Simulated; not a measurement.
# GdB6 (CaB6 type): other levels of theory at one geometry

One table from this session's results is given with a row withheld; the runs are named, their logs left out.

Program: an electronic-structure code. Level of theory: DFT at several levels, plane waves, PAW. These are calculated values, not measurements.

1 further run of the same task is left out (it didn't finish).

## The structure to begin with

It takes space group Pm-3m (No. 221, cubic). Conventional cell: a = 4.110 Å, b = 4.110 Å, c = 4.110 Å, α = 90.00°, β = 90.00°, γ = 90.00°. Gd (site symmetry m-3m) is surrounded by 24 B at 3.02 Å. B (site symmetry 4mm) is surrounded by 5 B at 1.64 to 1.75 Å.

As a file:

```cif
data_structure
_symmetry_space_group_name_H-M 'Pm-3m'
_symmetry_Int_Tables_number 221
_cell_length_a 4.1102
_cell_length_b 4.1102
_cell_length_c 4.1102
_cell_angle_alpha 90.000
_cell_angle_beta 90.000
_cell_angle_gamma 90.000
_cell_volume 69.44
loop_
_atom_site_label
_atom_site_type_symbol
_atom_site_symmetry_multiplicity
_atom_site_Wyckoff_symbol
_atom_site_fract_x
_atom_site_fract_y
_atom_site_fract_z
_atom_site_occupancy
Gd1 Gd 1 a 0.00000 0.00000 0.00000 1
B1 B 6 f 0.19915 0.50000 0.50000 1
```

An earlier run at PBE+U (U_eff = 6 eV on Gd 4f) left this cell at 9.919 Å³/atom and 0.00 GPa (6×6×6 mesh), no gap, moments in the atoms' spheres Gd 7.05 μB.

Levels to run: PBE+U with U = 2 eV on Gd 4f; PBE+U with U = 3 eV on Gd 4f; PBE+U+SOC with U = 6 eV on Gd 4f, moments along [001]. Hardware: 4 threads of Arm Neoverse V1, shared host.

Set-up of the first run:

Contents of input.yaml:

```yaml
crystal:
  lattice:
    - [4.1101708679, 0.0, 0.0]
    - [0.0, 4.1101708679, 0.0]
    - [0.0, 0.0, 4.1101708679]
  atoms:
    - { symbol: Gd, position: [0.0, 0.0, 0.0], spin: 7.75 }
    - { symbol: B, position: [0.199147801, 0.5, 0.5] }
    - { symbol: B, position: [0.800852199, 0.5, 0.5] }
    - { symbol: B, position: [0.5, 0.5, 0.199147801] }
    - { symbol: B, position: [0.5, 0.5, 0.800852199] }
    - { symbol: B, position: [0.5, 0.199147801, 0.5] }
    - { symbol: B, position: [0.5, 0.800852199, 0.5] }
basis:
  ecutwfc: 420
  ecutrho_ratio: 4
kpoints:
  mp_grid: { grid: [6, 6, 6] }
hamiltonian:
  xc: pbe
  hubbard: { sites: [{ species: Gd, l: f, u_eff: 2.0 }] }
scf:
  occupations: { method: gaussian, width: 0.05 }
  lower_state_search: "off"
output:
  forces: true
  stress: true
  eigenvalues: true
  populations: true
  hubbard: { sites: [{ species: Gd, l: f }] }
  dos: { projected: true, de: 0.02 }
magnetization:
  spin_polarized: true
checkpoint:
  read: start.run
  write: ck
  compress: false
  write_wavefunctions: false
  write_every: 100000
```

The run starts from a saved state of the same cell, the folder start.run.

On the command line:

```
$ dft run input.yaml --threads 4 --pin off --max-ram 8192MiB --backend cpu --events-out ev --progress --plain --runs-dir out
```

Among the steps run: PBE+U with U = 2 eV on Gd 4f; PBE+U with U = 3 eV on Gd 4f; Seeding on a coarse mesh: PBE+U+SOC with U = 6 eV on Gd 4f, moments along [001]; PBE+U+SOC with U = 6 eV on Gd 4f, moments along [001].

One of the session's tables, all rows but one given; the rest of the session is left out.

```
                                                level  largest spin moment (μB)
                         PBE+U with U = 6 eV on Gd 4f                      7.05
                         PBE+U with U = 2 eV on Gd 4f                         ?
                         PBE+U with U = 3 eV on Gd 4f                      6.95
PBE+U+SOC with U = 6 eV on Gd 4f, moments along [001]                      7.00
```

Estimate the missing values for PBE+U with U = 2 eV on Gd 4f.

As computed: largest spin moment (μB): 6.87. In the column «largest spin moment (μB)» it is the lowest.

Runs that start from the base's state can stay on it, so another U may have a lower state that wasn't reached. Total energies of different levels have different zeros and can't be compared.

To keep in mind: Warnings in the runs' records: filled band counts differ across k points, stress scf threshold loose, stability check not made.

Time and hardware: 5 timed runs behind this (inputs of 7 atoms) took 2.8 to 24 s of wall time each (median 18 s), on 4 threads of Arm Neoverse V1. Of these: PBE+U single point (2 runs), 2.8 to 3 s each; PBE+U single point with spin-orbit coupling (2 runs), 21 to 24 s each. Each time covers all that its run computed. The machines were shared, so the times are rough. The program was a development build.
